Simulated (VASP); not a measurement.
Set up this calculation in VASP 6.6.1, as the native input.

* Task: single point
* Functional: PBE
* Potentials or basis: VASP PAW PBE potentials, release 64 (Re)
* Cutoff: 520 eV
* k mesh: 19 × 19 × 5
* Occupations: gaussian, width 0.6 eV
* Spin: no spin polarisation
* Dipole correction: no
* Further INCAR settings: ALGO = Normal; EDIFF = 1e-06; NBANDS = 38

The structure of Re (an interface model) lies in POSCAR:

```
Re                                      
1.0
    2.7757631600      0.0000000000      0.0000000000
   -1.3878815800      2.4038813900      0.0000000000
    0.0000000000      0.0000000000     17.9016609400
  Re            
     8
Direct
     0.0000000000000000    0.0000000000000000    0.0000000000000000
     0.3333330000000032    0.6666669999999968    0.1250000000000000
     0.0000000000000000    0.0000000000000000    0.2500000000000000
     0.3333330000000032    0.6666669999999968    0.3750000000000000
     0.6666669999999968    0.3333330000000032    0.5000000000000000
     0.3333330000000032    0.6666669999999968    0.6250000000000000
     0.6666669999999968    0.3333330000000032    0.7500000000000000
     0.3333330000000032    0.6666669999999968    0.8750000000000000
```

The cell was built by a generator and needn't be a form met in nature.

One way to write it, as run:

INCAR

```
ALGO = Normal
EDIFF = 1E-6
ENCUT = 520
GGA = PE
ISIF = 2
ISMEAR = 0
KPAR = 4
LASPH = T
LCHARG = F
LREAL = F
LWAVE = F
NBANDS = 38
NELM = 80
PREC = Accurate
SIGMA = 0.6
```

KPOINTS

```
k-points
0
Gamma
  19 19 5
```

Potentials or basis: VASP PAW PBE potentials, release 64 (Re).

Command:

```console
$ cat potpaw_PBE.64/Re/POTCAR > POTCAR
$ mpirun -np 4 vasp_std > vasp.out
```

It gave:

The pressure is 1.0 GPa. The largest force is 0.042 eV/Å and the band gap on the k mesh is none (metal or under the smearing width).

Run time: 3.3 min on 4 MPI ranks on Intel(R) Xeon(R) Platinum 8488C (Sapphire Rapids), on a shared host, peak memory 0.54 GiB a rank.
